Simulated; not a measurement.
Molecular dynamics on a 2×2×1 supercell (16 atoms) of BiB2As (ordering on zincblende), relaxed with r2SCAN. Forces come from PBEsol in a plane-wave code: Langevin thermostat and barostat (NPT), 600 K, steps of 1 fs. Computed, non-magnetic; the trajectory is short and the cell small, so nothing here is a converged average. The structure comes from a prototype and may be hypothetical.

```yaml
crystal:
  lattice:
    - [7.2287023002, 0.0, 0.0]
    - [0.0, 7.2287023002, 0.0]
    - [0.0, 0.0, 5.1733838327]
  atoms:
    - { symbol: As, position: [0.0, 0.0, 0.0] }
    - { symbol: B, position: [0.0, 0.25, 0.7807602849] }
    - { symbol: Bi, position: [0.25, 0.25, 0.5] }
    - { symbol: B, position: [0.25, 0.0, 0.2192397151] }
    - { symbol: As, position: [0.0, 0.5, 0.0] }
    - { symbol: B, position: [0.0, 0.75, 0.7807602849] }
    - { symbol: Bi, position: [0.25, 0.75, 0.5] }
    - { symbol: B, position: [0.25, 0.5, 0.2192397151] }
    - { symbol: As, position: [0.5, 0.0, 0.0] }
    - { symbol: B, position: [0.5, 0.25, 0.7807602849] }
    - { symbol: Bi, position: [0.75, 0.25, 0.5] }
    - { symbol: B, position: [0.75, 0.0, 0.2192397151] }
    - { symbol: As, position: [0.5, 0.5, 0.0] }
    - { symbol: B, position: [0.5, 0.75, 0.7807602849] }
    - { symbol: Bi, position: [0.75, 0.75, 0.5] }
    - { symbol: B, position: [0.75, 0.5, 0.2192397151] }
kpoints:
  mp_grid: { grid: [2, 2, 4] }
hamiltonian:
  xc: pbesol
scf:
  occupations: { method: fermi_dirac, width: 0.052 }
md:
  ensemble: npt_langevin
  temperature: 600
  timestep: 1.0
  n_steps: 20
  initial_velocities: maxwell_boltzmann
  seed: 4734
```

Command: `dft run input.yaml --threads 4 --pin off --max-ram 3686MiB --backend cpu --events-out ev --progress --plain --runs-dir out`. Wall time 3.1 min on 4 threads of Arm Neoverse N1, with other jobs on the host, load about 0.9 per core; peak host memory 1 GiB.

```
step  t (fs)  T (K)  free energy F from step 0 (meV/atom)  kinetic energy (meV/atom)  pressure (GPa)  volume (Å³/atom)  largest force (eV/Å)
   0       0    562                                   0.0                       72.7           -1.17             16.90                  0.07
   1       1    587                                   0.4                       75.8           -1.13             16.90                  0.24
   2       2    623                                   1.7                       80.6           -1.05             16.89                  0.46
   3       3    569                                   3.7                       73.5           -1.00             16.89                  0.68
   4       4    565                                   6.4                       73.1           -0.87             16.87                  0.92
   5       5    497                                   9.8                       64.2           -0.78             16.86                  1.18
   6       6    488                                  13.6                       63.1           -0.65             16.85                  1.42
   7       7    468                                  17.6                       60.5           -0.51             16.84                  1.66
   8       8    410                                  21.6                       53.0           -0.40             16.82                  1.86
   9       9    381                                  25.2                       49.2           -0.28             16.81                  2.03
  10      10    356                                  28.4                       46.1           -0.16             16.79                  2.18
  11      11    285                                  30.9                       36.8           -0.11             16.78                  2.28
  12      12    289                                  32.2                       37.3           -0.02             16.77                  2.32
  13      13    287                                  32.8                       37.1            0.05             16.75                  2.29
  14      14    291                                  32.9                       37.6            0.14             16.74                  2.21
  15      15    309                                  32.4                       39.9            0.23             16.72                  2.10
  16      16    338                                  31.4                       43.7            0.33             16.70                  1.97
  17      17    353                                  30.4                       45.7            0.41             16.69                  1.82
  18      18    356                                  29.5                       46.0            0.47             16.67                  1.71
  19      19    362                                  28.5                       46.8            0.52             16.66                  1.77
  20      20    389                                  27.4                       50.3            0.57             16.65                  1.84
```

The temperature starts at 562 K, is lowest at step 11 (285 K, 11 fs) and ends at 389 K. The thermostat hasn't had time to restore it. The atoms start on their lattice sites with kinetic energy alone, so much of it first passes into potential energy.

Positions (Å) and forces (eV/Å) at step 20:
```
cell (Å): 7.193 0.000 0.000; 0.000 7.193 0.000; 0.000 0.000 5.148
As  -0.111   0.046  -0.080     1.406  -0.652   0.983
B    0.017   1.872   4.028    -0.392  -0.486  -0.317
Bi   1.792   1.763   2.571     0.450  -0.096   0.246
B    1.812  -0.064   1.114    -0.751   0.876  -0.482
As   0.007   3.597   0.017     0.350   0.301   0.064
B    0.073   5.361   4.021    -1.145   0.496   0.285
Bi   1.771   5.396   2.566     0.548  -0.580  -0.298
B    1.831   3.555   1.138    -0.260   0.215   0.290
As   3.582   0.027  -0.022     0.212  -0.929   0.761
B    3.634   1.743   4.043    -0.168   1.043  -0.283
Bi   5.418   1.823   2.531    -0.135  -0.231   0.644
B    5.398  -0.029   1.172    -0.345   0.209  -0.676
As   3.640   3.587   0.102    -0.587  -0.003  -1.498
B    3.522   5.401   4.046     0.748  -0.198   0.197
Bi   5.396   5.386   2.631    -0.155  -0.038   0.009
B    5.411   3.626   1.140     0.224   0.073   0.075
```
